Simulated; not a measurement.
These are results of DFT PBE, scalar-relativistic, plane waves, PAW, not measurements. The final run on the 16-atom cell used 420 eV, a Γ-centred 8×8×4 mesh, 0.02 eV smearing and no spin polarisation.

Energies over the elements count from the elements' standard structures at the same level (O₂ as a molecule), with no fitted energy shifts. The references include grey tin.

Problem. Propose a candidate for an orthorhombic semiconductor with formula CaSn2O5, with a gap near 1.5 eV, a formation energy near −1.94 eV/atom and about 15 Å³ per atom, in a cell of 16 atoms. Its symmetry should be Cmcm (No. 63).

Solution. CaSn2O5, space group Cmcm (No. 63). Ca has 4 O at 2.20–2.32 Å, 2 O at 2.47 Å and 6 Sn at 3.43–3.46 Å; around Sn lie 6 O at 2.02–2.28 Å, 1 Sn at 3.18 Å and 3 Ca at 3.43–3.46 Å; around O on a site of symmetry m lie 2 Sn at 2.02–2.08 Å and 1 Ca at 2.20 Å; O on a site of symmetry m2m is surrounded by 2 Sn at 2.16 Å and 2 Ca at 2.32 Å; 1 more site not described.

```yaml
crystal:
  lattice:
    - [2.00006, -5.45083, 0.00000]
    - [2.00006, 5.45083, 0.00000]
    - [0.00000, 0.00000, 10.85294]
  atoms:
    - { symbol: Ca, position: [0.80722, 0.19278, 0.75000] }
    - { symbol: Ca, position: [0.19278, 0.80722, 0.25000] }
    - { symbol: Sn, position: [0.13177, 0.86823, 0.93717] }
    - { symbol: Sn, position: [0.13177, 0.86823, 0.56283] }
    - { symbol: Sn, position: [0.86823, 0.13177, 0.43717] }
    - { symbol: Sn, position: [0.86823, 0.13177, 0.06283] }
    - { symbol: O, position: [0.95250, 0.04750, 0.89080] }
    - { symbol: O, position: [0.95250, 0.04750, 0.60920] }
    - { symbol: O, position: [0.19878, 0.80122, 0.75000] }
    - { symbol: O, position: [0.30580, 0.69420, 0.05326] }
    - { symbol: O, position: [0.30580, 0.69420, 0.44674] }
    - { symbol: O, position: [0.04750, 0.95250, 0.39080] }
    - { symbol: O, position: [0.04750, 0.95250, 0.10920] }
    - { symbol: O, position: [0.80122, 0.19878, 0.25000] }
    - { symbol: O, position: [0.69420, 0.30580, 0.94674] }
    - { symbol: O, position: [0.69420, 0.30580, 0.55326] }
```

| Item | Value |
| --- | --- |
| Volume per atom | 14.79 Å³ |
| Density | 5.02 g/cm³ |
| Energy over the elements | −1.943 eV/atom |
| Gap on the 8×8×4 mesh of the 16-atom cell | 1.54 eV |

The cell was found from a proposed guess, not taken from experiment. The answer needn't be unique; the calculation gave this one.

Kohn–Sham gaps at this level usually fall short of measured ones. A later test with randomly moved atoms came back to the same energy, though modes that don't fit the test's cell weren't probed.

Run times: of two of the runs behind this (PBE cell relaxation; inputs of 16 atoms), the shorter needed 1.9 min of wall time and the longer 5.7 min, on one thread of Intel Xeon at 2.7 GHz. Launch command: `dft run input.yaml --threads 1 --pin off --max-ram 2560MiB --backend cpu --events-out ev --progress --plain --runs-dir out`. The hosts were shared with other jobs. The program was a development build.
